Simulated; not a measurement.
## Relaxing Ba3Zn

The calculation used an electronic-structure code, DFT PBE, scalar-relativistic, plane waves, PAW. Cutoff 420 eV, Γ-centred k mesh, Gaussian smearing, no spin polarisation in the final step.

The start puts Ba3Zn on the Na3As structure type (P6_3/mmc, No. 194), with Zn in place of As, Ba in place of Na, at a guessed volume.

```xyz
8
Lattice="5.7924 0.0000 0.0000 -2.8962 5.0164 0.0000 0.0000 0.0000 10.1195" Properties=species:S:1:pos:R:3 pbc="T T T"
Ba    0.0000    0.0000    2.5299
Ba    0.0000    0.0000    7.5896
Ba    0.0000    3.3443    5.9027
Ba    2.8962    1.6721    0.8430
Ba    0.0000    3.3443    9.2766
Ba    2.8962    1.6721    4.2168
Zn    0.0000    3.3443    2.5299
Zn    2.8962    1.6721    7.5896
```

Steps on the 3×3×2 mesh (8 atoms). 8 of 8 steps are shown, and the free energy counts from the last. Trial steps that were taken back and renewals of the plane-wave basis can be among the rows.

| step | ΔF (meV/atom) | V (Å³/atom) | P (GPa) | largest force component (eV/Å) |
| --- | --- | --- | --- | --- |
| 1 | 100.3 | 36.76 | 3.45 | 0.548 |
| 2 | 31.5 | 40.31 | 1.54 | 0.145 |
| 3 | 9.7 | 43.89 | 0.29 | 0.140 |
| 4 | 2.7 | 45.24 | 0.13 | 0.063 |
| 5 | 2.0 | 46.59 | -0.02 | 0.089 |
| 6 | 2.2 | 46.73 | -0.12 | 0.068 |
| 7 | 1.2 | 46.38 | -0.02 | 0.021 |
| 8 | 0.0 | 46.38 | 0.03 | 0.021 |

A final relaxation ran on a 6×6×4 mesh. The relaxed crystal, P6_3/mmc (No. 194):

```
Ba Zn
1.0
     6.24776    0.00000    0.00000
    -3.12388    5.41072    0.00000
     0.00000    0.00000   10.93005
Ba Zn
6 2
Direct
  0.00000 0.00000 0.25000
  0.00000 0.00000 0.75000
  0.33333 0.66667 0.56033
  0.66667 0.33333 0.06033
  0.33333 0.66667 0.93967
  0.66667 0.33333 0.43967
  0.33333 0.66667 0.25000
  0.66667 0.33333 0.75000
```

```yaml
Volume_per_atom: 46.19 Å³
Density: 4.29 g/cm³
Energy_over_the_elements: 0.02 eV/atom
Gap_on_the_6×6×4_mesh: 0 eV (a metal)
```

Formation energies are uncorrected and refer to the elements' standard structures at the same level.

The final run used a 6×6×4 mesh on its 8-atom cell and 0.10 eV smearing. For metals, differences of a few meV/atom aren't resolved.

A structure relaxed within its symmetry needn't be a true minimum.

Cost: 3 runs of about 4.4 core-minutes in all, on Arm Neoverse V1 (shared hosts).